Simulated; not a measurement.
**A free layer of TiTe2**

The task here is to estimate one member of a computed series from the others.

Method: DFT PBE+D3(BJ), scalar-relativistic, plane waves, PAW.

## The system as given

The structure is hexagonal, space group P-6m2 (No. 187). Conventional cell: a = 3.687 Å, b = 3.687 Å, c = 32.000 Å, α = 90.00°, β = 90.00°, γ = 120.00°. Ti (site symmetry -6m2) has 6 Te at 2.78 Å as nearest neighbours. Around Te (site symmetry 3m) lie 3 Ti at 2.78 Å.

As a file:

```xyz
3
Lattice="3.6871 0.0000 0.0000 -1.8435 3.1931 0.0000 0.0000 0.0000 32.0000" Properties=species:S:1:pos:R:3 pbc="T T T"
Ti    0.0000    0.0000   16.0000
Te    0.0000    2.1287   17.7919
Te    0.0000    2.1287   14.2081
```

This is the layer as relaxed in an earlier run (-16462.3991 eV a cell), gap on the mesh 0.06 eV (a mesh can miss band crossings, so it may be none).

Set-up of the first run:

Contents of input.yaml:

```yaml
crystal:
  lattice:
    - [3.7608270982, 0.0, 0.0]
    - [-1.8804135491, 3.2569718063, 0.0]
    - [0.0, 0.0, 32.0]
  atoms:
    - { symbol: Ti, position: [0.0, 0.0, 0.5] }
    - { symbol: Te, position: [0.3333333333, 0.6666666667, 0.5559970649] }
    - { symbol: Te, position: [0.3333333333, 0.6666666667, 0.4440029351] }
  periodic: [true, true, false]
basis:
  ecutwfc: 420
kpoints:
  mp_grid: { grid: [12, 12, 1] }
  band_path:
    path:
      - [0, 0, 0]
      - [0.5, 0, 0]
      - [0.333333333333, 0.333333333333, 0]
      - [0, 0, 0]
    npoints: 8
hamiltonian:
  xc: pbe
  dispersion: d3bj
scf:
  occupations: { method: gaussian, width: 0.01 }
output:
  forces: true
  stress: true
  eigenvalues: true
relax:
  adjacent_minimum: "off"
  f_tol: 0.01
  max_steps: 40
```

Steps of the session up to this table: Biaxial strain: +2 %; -2 % Biaxial strain; +4 % Biaxial strain; Biaxial strain: -4 %; Biaxial strain: +7 %.

One of the session's tables, all rows but one given; the rest of the session is left out.

```
strain (%)  energy (meV/cell)  thickness (Å)
        -4               67.9          3.704
        -2                  ?              ?
         0                0.0          3.584
        +2               22.6          3.542
        +4               86.9          3.502
        +7              251.2          3.445
```

Q: Estimate the row for strain (%) = -2 from the others.

Worked estimate for «energy (meV/cell)». A straight line through the neighbours (-4, 67.9) and (0, 0.0) gives 67.9 + (0.0 − 67.9) × (-2 + 4) / (0 + 4) = 34.0; a parabola fitted to 3 rows on both sides gives 15.1.

**Answer.** energy (meV/cell): 20.4; thickness (Å): 3.642. In «energy (meV/cell)» the line misses by +13.6 and the parabola by -5.3.

Caveats from the session: A small gap on a finite set of k points may hide a crossing between them. Warnings in the runs' records: stress scf threshold loose.

Timing: 8 of the runs behind this (inputs of 3 atoms) needed 44 to 95 s of wall time each (median 79 s), on one thread (processor not recorded). Among them: PBE+D3(BJ) cell relaxation, 44 s; PBE+D3(BJ) relaxation (5 runs), 60 to 95 s each; PBE+D3(BJ) single point, 88 s. The times give a sense of scale, and aren't a controlled comparison. The program was a development build.
